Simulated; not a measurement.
## What a trial cell of Be₃Cl relaxes into

Computed with DFT PBE, scalar-relativistic, plane waves, PAW. Cutoff 420 eV, Γ-centred k mesh, Gaussian smearing, no spin polarisation in the final step.

Be₃Cl was placed on the anti-AlF3 structure type (R-3c, No. 167), with Cl in place of Al, Be in place of F, at a guessed volume.

```
Be Cl
1.0
     2.63259    1.51992    4.43034
    -2.63259    1.51992    4.43034
     0.00000   -3.03985    4.43034
Be Cl
6 2
Cartesian
  -0.3817 -1.5199 5.5379
  1.5072 0.4294 5.5379
  -1.1254 1.0905 5.5379
  0.3817 1.5199 7.7531
  -1.5072 -0.4294 7.7531
  1.1254 -1.0905 7.7531
  0.0000 0.0000 6.6455
  0.0000 0.0000 0.0000
```

Cell and atoms relax at zero pressure; the relaxation can't lower the symmetry of the start. After a coarse first stage the cell is made exact in the group found at 0.06 Å.

Formation energies are uncorrected and refer to the elements' standard structures at the same level (Cl₂ as a molecule).

**Question.** What does it relax into?

**Answer.** It keeps R-3c (No. 167), but not the shape of the type it started on. Conventional cell: a = 5.384 Å, c = 12.003 Å. Be is coordinated by 2 Be at 2.17 Å, 2 Cl at 2.34 Å and 2 Be at 2.54 Å; Cl is coordinated by 6 Be at 2.34 Å.

Space group R-3c:H (No. 167). a = 5.384 Å, b = 5.384 Å, c = 12.003 Å, α = 90.00°, β = 90.00°, γ = 120.00°
```json
{"atom": "Be", "site": "18e", "symmetry": ".2", "x": "0.5656", "y": "0.6667", "z": "0.4167"}
{"atom": "Cl", "site": "6b", "symmetry": "-3.", "x": "0.3333", "y": "0.6667", "z": "0.1667"}
```

**Question.** What are its volume, energy, density and gap?

**Answer.** The volume per atom is 12.55 Å³. The density is 2.07 g/cm³, the energy over the elements is 0.71 eV/atom and the gap on the 12×12×12 mesh is 0 eV (a metal).

The final run used a 12×12×12 mesh on its 8-atom cell and 0.10 eV smearing. The k mesh leaves about 4 meV/atom of noise in metals. A structure relaxed within its symmetry needn't be a true minimum.

Cost: 3 runs of about 1.3 core-minutes in all, on Intel Xeon 6975P-C (Granite Rapids) (shared hosts).